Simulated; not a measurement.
Level of theory: DFT PBE, scalar-relativistic, plane waves, PAW. Cutoff 420 eV, Γ-centred meshes of about 0.25 Å⁻¹ or finer for metals and 0.3 Å⁻¹ for insulators (2π included), Gaussian smearing. No spin polarisation.

These are static total energies at zero pressure.

Two forms of TlPdN were relaxed alike.

A.

```cif
data_structure
_symmetry_space_group_name_H-M 'Pmmm'
_symmetry_Int_Tables_number 47
_cell_length_a 3.9779
_cell_length_b 5.3669
_cell_length_c 5.5030
_cell_angle_alpha 90.000
_cell_angle_beta 90.000
_cell_angle_gamma 90.000
_cell_volume 117.48
loop_
_atom_site_label
_atom_site_type_symbol
_atom_site_symmetry_multiplicity
_atom_site_Wyckoff_symbol
_atom_site_fract_x
_atom_site_fract_y
_atom_site_fract_z
_atom_site_occupancy
Tl1 Tl 1 a 0.00000 0.00000 0.00000 1
Tl2 Tl 1 d 0.50000 0.00000 0.50000 1
Pd1 Pd 2 r 0.00000 0.50000 0.24567 1
N1 N 2 t 0.50000 0.50000 0.11088 1
```

B.

```cif
data_structure
_symmetry_space_group_name_H-M 'Pmn2_1'
_symmetry_Int_Tables_number 31
_cell_length_a 3.7595
_cell_length_b 6.1893
_cell_length_c 5.0407
_cell_angle_alpha 90.000
_cell_angle_beta 90.000
_cell_angle_gamma 90.000
_cell_volume 117.29
loop_
_atom_site_label
_atom_site_type_symbol
_atom_site_symmetry_multiplicity
_atom_site_Wyckoff_symbol
_atom_site_fract_x
_atom_site_fract_y
_atom_site_fract_z
_atom_site_occupancy
Tl1 Tl 2 a 0.00000 0.14324 0.44957 1
Pd1 Pd 2 a 0.50000 0.55746 0.45000 1
N1 N 2 a 0.50000 0.40386 0.09428 1
```

**Question.** Which would you expect to be lower, and how large is the difference?

**Answer.** A is lower, by 0.37 eV/atom. A has space group Pmmm (No. 47), 19.6 Å³/atom and no gap on its mesh; B has space group Pmn2_1 (No. 31), 19.5 Å³/atom and no gap. Counting N atoms around Pd and Tl (those within 1.25 times the shortest such distance or 1.15 times the sum of covalent radii; a plus sign parts nearer from farther groups; the shortest distance is added where it is long for a bond; a slash parts the counts of unlike sites), A has Tl 4 from 3.4 Å/8 from 3.4 Å, Pd 2 and B has Tl 3+1 from 2.9 Å, Pd 3. A holds N–N pairs (shortest 1.22 Å); in B the shortest N–N distance is 3.36 Å. Even the lower one lies +0.31 eV/atom against the reference forms of the elements (uncorrected), so neither is stable at this level. In A, Tl on its first site is surrounded by 4 Pd at 3.00 Å, 4 Tl at 3.40 Å and 8 N at 3.40 Å; Pd has 2 N at 2.12 Å, 2 Pd at 2.70–2.80 Å, 2 N at 2.79 Å, 2 Tl at 3.00 Å and 4 Tl at 3.62 Å; N has 1 N at 1.22 Å, 2 Pd at 2.12 Å, 2 Pd at 2.79 Å and 6 Tl at 3.40–3.43 Å; 1 more site not described. In B, Tl has 3 N at 2.90–3.06 Å, 4 Pd at 3.13–3.18 Å and 1 N at 3.46 Å; Pd has 3 N at 2.03 Å and 4 Tl at 3.13–3.18 Å; N has 3 Pd at 2.03 Å and 3 Tl at 2.90–3.06 Å. Both come from trial cells of a structure search, whose lowest cell (Pmma, 20.5 Å³/atom) lies 18 meV/atom below the lower of the two.

These runs have no spin–orbit coupling, which can matter for Tl. Trial moments fell under 0.15 μB along the way in Pmmm and Pmn2_1; another start might hold them. With atoms moved at random, A (by 18 meV/atom) fell into a lower structure. B had no clear such test and can be a saddle point. Some structure types and database cells were kept out of the candidates from the start, so a known form may be missing.

Wall-clock times, where recorded: PBE single point (4 runs, 6 atoms), 26 to 57 s each on one thread; PBE cell relaxation (3 runs, 6 to 12 atoms), 2.1 to 8.2 min each on one thread; PBE phonon run, 5.8 min on 3 threads. They ran on Arm Neoverse V2. Launch command of the longest: `dft run input.yaml --threads 1 --pin off --max-ram 2560MiB --backend cpu --events-out ev --progress --plain --runs-dir out`. This isn't a like-for-like benchmark. The hosts were shared, and the program was a development build.
